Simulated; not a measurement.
input.yaml

```yaml
crystal:
  lattice:
    - [2.795326108, 0.0, 0.0]
    - [-1.397663054, 2.4208234214, 0.0]
    - [0.0, 0.0, 9.1158280037]
  atoms:
    - { symbol: Rh, position: [0.0, 0.0, 0.0] }
    - { symbol: Rh, position: [1.0, 0.0, 0.5] }
    - { symbol: Rh, position: [0.3333333333, 0.6666666667, 0.25] }
    - { symbol: Rh, position: [0.6666666667, 0.3333333333, 0.75] }
hamiltonian:
  xc: revpbe
  pseudopotentials:
    kind: paw
    paw:
      Rh: "pseudopotentials/Rh.paw"
basis:
  ecutwfc: 420
  fft_grid_basis: typed
kpoints:
  mp_grid: { grid: [15, 15, 4], shift: [0, 0, 0] }
magnetization:
  spin_polarized: false
scf:
  occupations: { method: fermi_dirac, width: 0.1 }
  lower_state_search: "off"
output:
  stress: true
```

Output

```
Engine: dft, aarch64-unknown-linux-gnu
Pseudopotentials: kind: paw
Pseudopotential: Rh, paw, valence charge 17, recommended cutoff 420 eV (normal) 
Functional definition: revPBE
  parameter kappa = 1.245
  parameter beta = 0.06672455060314922
  exchange = pbe_x(kappa = kappa, mu = beta*pi^2/3)
  correlation = pbe_c(beta = beta)
Crystal: 4 atoms, lattice volume = 61.687 Å³
Basis set: ecut = 420 eV, 1207 PW (Γ)
Bands: 41, of which v1, the nominal top of the filled ones, is band 34 counted from 1 (33 counted from 0)
Symmetry: 24 space group operations
Space group: P63/mmc (ITA 194), of the structure as read, at distance tolerance 4.0e-5 Å
k-points: 81 of 900
Non-local potential: Rh, projectors of the file, l = 0: 3, l = 1: 2, l = 2: 2, l = 3: 1
PAW form: soft (Blöchl's): semilocal exchange-correlation on the pseudo side does not see the compensation charge
PAW frozen core: Rh, regenerated for the run's functional, and the local potential with it (the file was generated under x = pbe(κ = 0.804, μ = 0.2195149727645171), c = pbe(β = 0.06672455060314922))
PAW one-centre angular grid: Rh, 590 points (default); XC on 64 Gauss nodes
Initial density: superposition of atomic densities (neutral atoms: chi_scale 0, normalization atom), corrected by the library's trained network
Initial wavefunctions: pseudopotential atomic-orbital guess
Functional: x = revpbe(κ = 1.245, μ = 0.2195149727645171), c = pbe(β = 0.06672455060314922)
SCF iter   1: F=—  HF=-25632.650567 eV  |F-HF|=—  |Δ(HF+E_count)|=         —  Δρ=5.95e-3  dr2=7.44e-3  ethr=1.77e-3  ⟨swp⟩=5.4  Hψ=10418  notcnv=0  defer=8
SCF iter   2: F=—  HF=-25632.652257 eV  |F-HF|=—  |Δ(HF+E_count)|=   1.69e-3  Δρ=3.03e-3  dr2=1.42e-3  ethr=1.09e-5  ⟨swp⟩=2.0  Hψ=5379  notcnv=0  defer=8
SCF iter   3: F=—  HF=-25632.652638 eV  |F-HF|=—  |Δ(HF+E_count)|=   3.81e-4  Δρ=6.11e-4  dr2=6.79e-5  ethr=2.09e-6  ⟨swp⟩=2.2  Hψ=5092  notcnv=0  defer=8
SCF iter   4: F=—  HF=-25632.652711 eV  |F-HF|=—  |Δ(HF+E_count)|=   7.31e-5  Δρ=8.67e-5  dr2=1.95e-6  ethr=9.99e-8  ⟨swp⟩=2.0  Hψ=4609  notcnv=0  defer=8
SCF iter   5: F=—  HF=-25632.652711 eV  |F-HF|=—  |Δ(HF+E_count)|=   2.22e-7  Δρ=1.80e-5  dr2=1.91e-7  ethr=2.87e-9  ⟨swp⟩=2.6  Hψ=5695  notcnv=0  defer=8
SCF iter   6: F=-25632.652711 eV  HF=-25632.652711 eV  |F-HF|=3.67e-10  |Δ(HF+E_count)|=   1.45e-8  Δρ=4.80e-6  dr2=1.14e-8  ethr=1.47e-10  ⟨swp⟩=4.0  Hψ=10565  notcnv=0
SCF 1 converged in 6 iterations: F = -25632.652711 eV  dr2 = 1.14e-8
SCF converged after 6 iterations
Free energy (F): -25632.652711 eV
Harris-Foulkes:  -25632.652711 eV  (|F-HF|=3.67e-10)
Internal energy: -25632.416674 eV  (E = F + TS)
E sigma→0 (E₀):  -25632.534693 eV
Entropy (-TS):   -0.236037 eV (-59.009 meV/atom)
Fermi energy:    19.357924 eV
--- Per-component energies (eV) ---
  E_band       = -519.811722
  E_kinetic    = 2280.911967
  E_local      = -6813.830690  (includes V_loc(G=0)·N_el)
  E_nonlocal   = 1417.122491
  E_hartree    = 2392.752725
  E_xc         = -883.032735
  E_vxc        = -1106.904645  (∫ρ·V_xc dr)
  E_paw        = -14368.505557  (= ΣΔE_a)
  E_vpaw       = -1082.620895  (= ΣTr[D̂ρ^β])
  E_aug_tail   = 0.003745  (compensation charges beyond the density's cutoff)
  E_ewald      = -9657.539170
  E_core_change = -0.299450  (= ΣΔE_core)
  E_smearing   = -0.236037  (= −TS)
  E_closure    = 0.000000  (closes the sum)
  Σ components = -25632.652711   (vs F -25632.652711, Δ=0.00e0)
--- Stress (GPa, compression-positive) ---
      -14.949521       0.000000      -0.000000
        0.000000     -14.949521      -0.000000
       -0.000000      -0.000000     -15.144014
  P = ⅓ Tr σ = -15.0144 GPa (-150.144 kbar)
```

Time and hardware: the revPBE equation of state behind this (4 atoms in its input) needed 4 s on 2 threads of Arm Neoverse V1. The host was shared, and the program was a development build.
